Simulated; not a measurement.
Theory: DFT PBE, scalar-relativistic, plane waves, PAW, and for the lanthanide a 4f-in-core norm-conserving potential. All cells share a 660 eV cutoff and Γ-centred k meshes spaced about 0.3 Å⁻¹ or finer (0.25 for metals, 2π included). No spin polarisation.

Relaxed structures of Pr₃MgH₂, with energies over the first row. Coordination counts H atoms around Mg and Pr (those within 1.25 times the shortest such distance or 1.15 times the sum of covalent radii, 1.27 where that leaves under three; the shortest distance is added where it exceeds 1.18 times the sum of covalent radii; a slash parts the counts of unlike sites).

```json
{"#": "1", "form": "P-3m1", "sites": "Pr 2d, 1b; Mg 1a; H 2d", "V (Å³/atom)": "22.6", "coordination": "Pr 3/6, Mg 6 from 4.8 Å", "ΔE (meV/atom)": "0"}
{"#": "2", "form": "R-3m", "sites": "Pr 9e; Mg 3a; H 6c", "V (Å³/atom)": "23.5", "coordination": "Pr 2, Mg 2", "ΔE (meV/atom)": "0"}
{"#": "3", "form": "I4/mmm", "sites": "Pr 4d, 2a; Mg 2b; H 4c", "V (Å³/atom)": "21.3", "coordination": "Pr 2/4, Mg 4 from 2.5 Å", "ΔE (meV/atom)": "6"}
{"#": "4", "form": "P6/mmm", "sites": "Pr 3f; Mg 1b; H 2d", "V (Å³/atom)": "22.1", "coordination": "Pr 4, Mg 6 from 3.9 Å", "ΔE (meV/atom)": "64"}
```

A further structure, relaxed alike:

```xyz
6
Lattice="5.1323 0.0000 0.0000 0.0000 5.1323 0.0000 0.0000 0.0000 4.9616" Properties=species:S:1:pos:R:3 pbc="T T T"
Pr    0.0000    0.0000    0.0000
Pr    2.5661    0.0000    2.4808
Pr    0.0000    2.5661    2.4808
Mg    2.5661    2.5661    0.0000
H     2.5661    2.5661    2.4808
H     0.0000    0.0000    2.4808
```

Task: Place it among the others.

Result: It is the lowest, 46 meV/atom below row 1, with space group P4/mmm (No. 123) and 21.8 Å³/atom. Counting H atoms around Mg and Pr, this cell has Pr 2/4, Mg 2 from 2.5 Å and row 1 has Pr 3/6, Mg 6 from 4.8 Å. Around Pr on a site of symmetry 4/mmm lie 2 H at 2.48 Å, 8 Pr at 3.57 Å and 4 Mg at 3.63 Å; Pr on a site of symmetry mmm is surrounded by 4 H at 2.57 Å, 4 Mg at 3.57 Å and 8 Pr at 3.57–3.63 Å; Mg has 2 H at 2.48 Å and 12 Pr at 3.57–3.63 Å; around H on its first site lie 2 Mg at 2.48 Å and 4 Pr at 2.57 Å; 1 more site not described.

The k mesh leaves some 4 meV/atom of noise in the energy of each metallic cell. With hydrogen, zero-point motion can shift such differences by 10 meV/atom or more. With atoms moved at random, row 2 and the further cell came back. Row 1, row 3 and row 4 had no clear such test and can be saddle points. Some types were kept out of the candidates beforehand, so the set may lack a known form.

The lanthanide is trivalent by construction, without f bands, f moments or other valences.

Wall time of the runs, where recorded: PBE cell relaxation (5 runs, 6 atoms), 44 s to 2.1 min each on one thread; PBE phonon run, 4.9 min on 3 threads. They ran on Arm Neoverse V2. Launch command of the longest: `dft run input.yaml --threads 3 --pin off --max-ram 8448MiB --backend cpu --events-out ev --progress --plain --runs-dir out`. The times give a sense of scale, and aren't a controlled comparison. The hosts were shared with other jobs. The program was a development build.
